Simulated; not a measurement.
A relaxed cell of In2SiS is given with its symmetry left out. The cell was found from a structure generator's guess, not taken from experiment.

Theory: DFT PBE, scalar-relativistic, plane waves, PAW. Cutoff 420 eV, Γ-centred mesh, Gaussian smearing, no spin polarisation.

```xyz
4
Lattice="5.2506 0.0000 0.0000 -2.6253 4.5471 0.0000 0.0000 0.0000 4.6574" Properties=species:S:1:pos:R:3 pbc="T T T"
In    0.0000    3.0314    2.3287
In    2.6253    1.5157    2.3287
Si    0.0000    0.0000    2.3287
S     0.0000    0.0000    0.0000
```

The zero of energy is the elements' standard structures at the same level; no fitted shifts are applied.

(1) Find its symmetry and describe it.

(2) What is its formation energy per atom?

(3) Is it a metal?

Answers

(1) P6/mmm (No. 191). Conventional cell: a = 5.251 Å, c = 4.657 Å. In has 3 In at 3.03 Å and 3 Si at 3.03 Å; around Si lie 2 S at 2.33 Å and 6 In at 3.03 Å; around S lie 2 Si at 2.33 Å.

(2) +0.25 eV/atom. It can't be a ground state, since the elements alone are lower.

(3) Yes, bands cross the Fermi level on the 12×12×10 mesh.

The last run used a 12×12×10 mesh (in the run's order of axes) for its 4-atom cell and Gaussian smearing of 0.10 eV. The reference form of S is held partly by dispersion forces, which this level lacks. A structure relaxed within its symmetry needn't be a true minimum. Another cell of In2SiS relaxed alike, in P4/mmm, lies 288 meV/atom lower, so this cell isn't the stable form at this level.

Wall times with 4 atoms in the input, where recorded: PBE single point, 2.4 s; PBE cell relaxation (3 runs), 36 to 65 s each. They ran on one thread of Arm Neoverse V2. Launch command: `dft run input.yaml --threads 1 --pin off --max-ram 2560MiB --backend cpu --events-out ev --progress --plain --runs-dir out`. The times give a sense of scale, and aren't a controlled comparison. The hosts were shared, so the times are rough. The program was a development build.
